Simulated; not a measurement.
Method: DFT PBE, scalar-relativistic, plane waves, PAW. All cells share a 420 eV cutoff and Γ-centred k meshes spaced about 0.3 Å⁻¹ or finer (0.25 for metals, 2π included). No spin polarisation.

All energies are static (0 K, no zero-point motion).

Compare these two cells of Mg₃Zr₂CuSi₃, each relaxed at this level.

A.

```
Mg Zr Si Cu
1.0
     6.15752    0.00000    0.00000
    -3.07876    5.33257    0.00000
     0.00000    0.00000    5.11019
Mg Zr Si Cu
3 2 3 1
Direct
  0.99893 0.49947 0.50000
  0.50053 0.49947 0.50000
  0.50053 0.00107 0.50000
  0.00000 0.00000 0.50000
  0.33333 0.66667 0.00000
  0.79602 0.20398 0.00000
  0.79602 0.59204 0.00000
  0.40796 0.20398 0.00000
  0.00000 0.00000 0.00000
```

B.

```
Mg Zr Si Cu
1.0
     7.70390    0.00000    0.00000
    -3.85195    6.67177    0.00000
     0.00000    0.00000    3.13384
Mg Zr Si Cu
3 2 3 1
Direct
  0.25422 0.00000 0.00000
  0.74578 0.74578 0.00000
  0.00000 0.25422 0.00000
  0.66667 0.33333 0.00000
  0.33333 0.66667 0.00000
  0.62540 0.00000 0.50000
  0.00000 0.62540 0.50000
  0.37460 0.37460 0.50000
  0.00000 0.00000 0.50000
```

Question: Which would you expect to be lower, and how large is the difference?

Answer: B is lower, by 197 meV/atom. A has space group P-6m2 (No. 187), 18.6 Å³/atom and no gap on its mesh; B has space group P-62m (No. 189), 17.9 Å³/atom and no gap. Counting Si atoms around Cu, Mg and Zr (those within 1.25 times the shortest such distance or 1.15 times the sum of covalent radii, 1.27 where that leaves under three; the shortest distance is added where it exceeds 1.18 times the sum of covalent radii), A has Mg 4 from 3.0 Å, Zr 6, Cu 3 and B has Mg 6 from 3.0 Å, Zr 6, Cu 3 from 2.9 Å. A holds Si–Si units of three or more atoms (shortest 2.39 Å); in B the shortest Si–Si distance is 3.13 Å. The denser one is the lower, and pressure would at first widen the difference. In A, Mg has 4 Si at 3.02 Å, 4 Mg at 3.07–3.09 Å and 4 Zr at 3.08–3.12 Å; Zr on its first site is surrounded by 2 Cu at 2.56 Å, 6 Mg at 3.08 Å and 6 Si at 3.36 Å; around Si lie 1 Cu at 2.18 Å, 2 Si at 2.39 Å, 4 Mg at 3.02 Å, 2 Zr at 3.10 Å and 2 Zr at 3.36 Å; Cu has 3 Si at 2.18 Å, 2 Zr at 2.56 Å and 3 Zr at 3.56 Å; 1 more site not described. In B, Mg is surrounded by 2 Cu at 2.51 Å, 2 Zr at 2.92 Å, 4 Si at 2.99 Å, 2 Mg at 3.13 Å and 2 Si at 3.26 Å; around Zr lie 6 Si at 2.89 Å, 3 Mg at 2.92 Å and 2 Zr at 3.13 Å; Si is surrounded by 1 Cu at 2.89 Å, 4 Zr at 2.89 Å, 4 Mg at 2.99 Å, 2 Si at 3.13 Å and 2 Mg at 3.26 Å; Cu is surrounded by 6 Mg at 2.51 Å, 3 Si at 2.89 Å and 2 Cu at 3.13 Å. Both come from trial cells of a structure search, whose lowest cell (P6_3/mcm, 18.1 Å³/atom) lies 144 meV/atom below the lower of the two.

Trial moments fell under 0.15 μB along the way in P-6m2 and P-62m; another start might hold them. Cells relaxed within their symmetry can be saddle points. Some candidate types were left out of the draw beforehand, so a known form may be missing.

Wall time of the runs, where recorded: PBE single point (2 runs, 9 atoms), 23 to 31 s each; PBE cell relaxation (3 runs, 9 to 18 atoms), 2 to 7.5 min each. They ran on one thread of AMD EPYC 7R43 (Zen 3). Launch command: `dft run input.yaml --threads 1 --pin off --max-ram 2560MiB --backend cpu --events-out ev --progress --plain --runs-dir out`. This isn't a like-for-like benchmark. The hosts were shared with other jobs. The program was a development build.
